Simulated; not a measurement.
# Relaxing HgS in the NiAs type

First guess:

```xyz
4
Lattice="3.9775 0.0000 0.0000 -1.9888 3.4447 0.0000 0.0000 0.0000 5.9663" Properties=species:S:1:pos:R:3 pbc="T T T"
Hg    0.0000    0.0000    0.0000
Hg    0.0000    0.0000    2.9832
S     0.0000    2.2964    1.4916
S     1.9888    1.1482    4.4747
```

These are results of DFT, LDA, PAW with the program's default frozen-core files, scalar-relativistic, not measurements.

Cell and atoms relax within the symmetry of the start on a 11×11×6 k mesh with 0.03 eV Fermi–Dirac smearing.

The start is built from a prototype, known or not as a phase of this compound; the cutoff is 420 eV.

Spin–orbit coupling is left out, though it moves levels of the heavy atoms by tenths of an eV or more.

What is the pressure of the first guess?

0.31 GPa.

What does it relax to?

a = 3.780 Å, b = 3.780 Å, c = 6.525 Å, α = 90.00°, β = 90.00°, γ = 120.00° (conventional cell), 20.18 Å³ per atom:
```cif
data_structure
_symmetry_space_group_name_H-M 'P6_3/mmc'
_symmetry_Int_Tables_number 194
_cell_length_a 3.7797
_cell_length_b 3.7797
_cell_length_c 6.5249
_cell_angle_alpha 90.000
_cell_angle_beta 90.000
_cell_angle_gamma 120.000
_cell_volume 80.73
loop_
_atom_site_label
_atom_site_type_symbol
_atom_site_symmetry_multiplicity
_atom_site_Wyckoff_symbol
_atom_site_fract_x
_atom_site_fract_y
_atom_site_fract_z
_atom_site_occupancy
Hg1 Hg 2 a 0.00000 0.00000 0.00000 1
S1 S 2 c 0.33333 0.66667 0.25000 1
```

How much energy does the relaxation release?

37 meV/atom.

Cost: the run behind this (4 atoms in its input) needed 25 s of wall time on one thread of Intel Xeon 6975P-C (Granite Rapids), with a peak memory of 0.48 GiB. Launch command: `dft run input.yaml --threads 1 --pin off --max-ram 3072MiB --backend cpu --events-out ev --progress --plain --runs-dir out`. The host was shared, and the program was a development build.
